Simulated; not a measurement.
The elements of this relaxed trial crystal are hidden behind letters.

```
lattice vectors (Å)
   3.2432    0.0000    0.0000
  -1.6216    2.8087    0.0000
   0.0000    0.0000   26.4399
fractional positions
X 0.6667 0.3333 0.7500
X 0.3333 0.6667 0.2500
Z 0.0000 0.0000 0.8517
Z 0.6667 0.3333 0.9484
Z 0.0000 0.0000 0.1483
Z 0.3333 0.6667 0.0516
Z 0.0000 0.0000 0.6483
Z 0.6667 0.3333 0.5516
Z 0.0000 0.0000 0.3517
Z 0.3333 0.6667 0.4484
Q 0.3333 0.6667 0.8995
Q 0.6667 0.3333 0.1005
Q 0.0000 0.0000 0.0000
Q 0.3333 0.6667 0.6005
Q 0.6667 0.3333 0.3995
Q 0.0000 0.0000 0.5000
```

Level of theory: DFT PBE, scalar-relativistic, plane waves, PAW. Settings of the last relaxation (16-atom cell): 420 eV, 12×12×2 k points, Gaussian smearing of 0.10 eV, no spin polarisation.

```
Space group                                 : P6_3/mmc (No. 194)
Conventional cell                           : a = 3.243 Å, c = 26.440 Å
Volume per atom                             : 15.05 Å³
Density                                     : 5.71 g/cm³
Formation energy                            : −1.24 eV/atom
Gap on the 12×12×2 mesh of the 16-atom cell : 0 eV (a metal)
```

Energies are uncorrected and count from the elements' standard states at the same level.

Q: X is an s-block element of period 2, Z is a d-block element of period 5 and Q is a p-block element of period 2. Which elements are they?

A: X = Li, Z = Zr, Q = N, so the formula is LiZr4N3. Density times volume gives a mean mass of 5.71 × 15.05/1.6605 = 51.8 u per atom, and this set has 51.7 u. Li has 6 Li at 3.24 Å and 6 Zr at 3.28 Å; Zr on its first site has 3 N at 2.26 Å, 9 Zr at 3.17–3.24 Å and 3 Li at 3.28 Å; N on a site of symmetry 3m has 6 Zr at 2.26–2.28 Å; 2 more sites not described. Other sets within the hints have nearly the same mass, so mass alone doesn't settle it; this one was computed.

A later test with randomly moved atoms came back to the same energy, though modes that don't fit the test's cell weren't probed.

Wall time of the runs with 16 atoms in the input, where recorded: PBE single point, 19 s; PBE cell relaxation (2 runs), 13 s to 2.6 min each. They ran on one thread of Intel Xeon 6975P-C (Granite Rapids). Launch command: `dft run input.yaml --threads 1 --pin off --max-ram 2560MiB --backend cpu --events-out ev --progress --plain --runs-dir out`. This isn't a like-for-like benchmark. The hosts were shared, and the program was a development build.
